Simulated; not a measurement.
Theory: DFT PBE, scalar-relativistic, plane waves, PAW. All cells share a 420 eV cutoff and Γ-centred k meshes spaced at most about 0.3 Å⁻¹ (about 0.25 or finer for metals, 2π included). No spin polarisation.

Temperature and zero-point effects are left out.

Question: Order these relaxed structures of RbSi2 by energy, lowest first, with the energy over the lowest of them.
A.

Space group I4_1/amd:1 (No. 141). a = 4.827 Å, b = 4.827 Å, c = 14.108 Å, α = 90.00°, β = 90.00°, γ = 90.00°
| atom | site | symmetry | x | y | z |
| --- | --- | --- | --- | --- | --- |
| Rb | 4a | -4m2 | 0.0000 | 0.0000 | 0.0000 |
| Si | 8e | 2mm. | 0.0000 | 0.0000 | 0.4149 |

B.

Space group P-3m1 (No. 164). a = 3.970 Å, b = 3.970 Å, c = 6.052 Å, α = 90.00°, β = 90.00°, γ = 120.00°
```
atom  site  symmetry       x       y       z
  Rb    1a      -3m. 0.0000  0.0000  0.0000
  Si    2d       3m. 0.3333  0.6667  0.4491
```

Answer: B (0 meV/atom), A (307 meV/atom). Forms: B P-3m1; A ThSi2 type, I4_1/amd. Counting Si atoms around Rb (those within 1.25 times the shortest such distance or 1.15 times the sum of covalent radii; a plus sign parts nearer from farther groups): B has Rb 6+6; A has Rb 12. B holds Si–Si nets (shortest 2.37 Å); A holds Si–Si pairs (shortest 2.40 Å). Both come from invented guesses. Shaken at random and relaxed again, B came back. Even the lowest of the cells shown lies +0.06 eV/atom against the elements.

Cells without such a test can be saddle points. Some types were kept out of the candidates beforehand, so the set may lack a known form.
